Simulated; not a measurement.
## Structures of Si$_{3}$Ni: which is lowest?

Plane-wave DFT with scalar-relativistic PAW potentials, cutoff 420 eV, Γ-centred meshes chosen by cell and gap, Gaussian smearing with energies taken to zero width. Every cell was relaxed (cell and atoms) in a run of its own, within the symmetry of its start. Functional: PBE.

Relaxed structures (starts from databases or built by putting these elements on another compound's sites):
A. I4/mmm, 4 atoms in the computed cell, a = 3.836 Å, c = 7.046 Å; sites (symmetry × multiplicity) Si -4m2 × 4 + 4/mmm × 2, Ni 4/mmm × 2; start: built
B. Fm-3m, 4 atoms in the computed cell, a = 5.974 Å; sites (symmetry × multiplicity) Si -43m × 8 + m-3m × 4, Ni m-3m × 4; start: built
C. P6_3/mmc, 8 atoms in the computed cell, a = 4.183 Å, c = 7.386 Å; sites (symmetry × multiplicity) Si -6m2 × 2 + 3m. × 4, Ni -6m2 × 2; start: built
D. P6_3/mmc, 8 atoms in the computed cell, a = 5.298 Å, c = 4.377 Å; sites (symmetry × multiplicity) Si mm2 × 6, Ni -6m2 × 2; start: built

Rank them by energy. Could pressure change the order?

```tsv
structure	group	E − E(lowest) (meV/atom)	V (Å³/atom)	gap on mesh (eV)
A	I4/mmm	0.0	12.96	0.00
C	P6_3/mmc	19.5	13.99	0.00
D	P6_3/mmc	78	13.30	0.00
B	Fm-3m	87	13.32	0.00
```

A is lowest, 20 meV/atom under C. The lowest is also the densest of these, so pressure wouldn't bring one of the others in at first order. Other structures may lie lower than all of these, and vibrations aren't counted.

Spin polarisation was left out, and a magnetic state may lie lower.

Time and hardware: 4 timed runs behind this (PBE cell relaxation; inputs of 4 to 8 atoms) took 12 to 94 s of wall time each, on one thread of Intel Xeon 6975P-C (Granite Rapids). Launch command: `dft run input.yaml --threads 1 --pin off --max-ram 2560MiB --backend cpu --events-out ev --progress --plain --runs-dir out`. The hosts were shared, so the times are rough. The program was a development build.
